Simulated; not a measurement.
**Equation of state of cobalt, simple cubic**

Computed with an electronic-structure code, DFT, BLYP, plane waves (420 eV) with PAW, scalar-relativistic. The PAW files were generated under PBE, with cores re-solved for the functional.

The cell is scaled uniformly from the relaxed one, with fractional coordinates and shape fixed. Energies are extrapolated to zero smearing, pressures are those at the given smearing. Magnetic state: ferromagnetic.

```csv
V (Å³/atom),E − E₀ (meV/atom),P (GPa),sphere moment (μB)
11.823,87.6,19.60,1.64
12.361,35.8,11.51,1.74
12.898,8.5,5.33,1.84
13.435,-0.4,-0.17,1.88
13.973,8.6,-4.86,1.91
14.510,31.6,-8.55,1.93
15.048,65.7,-11.48,1.95
```

**Question.** Fit a third-order Birch-Murnaghan equation.

**Answer.** V₀ = 13.41 Å³/atom, B₀ = 125 GPa, B₀′ = 3.3.

Timing: 7 timed runs behind this (BLYP equation of state) took 2.3 to 3.6 s of wall time each (median 3 s), on 2 threads of Arm Neoverse V1. The hosts were shared with other jobs. The program was a development build.
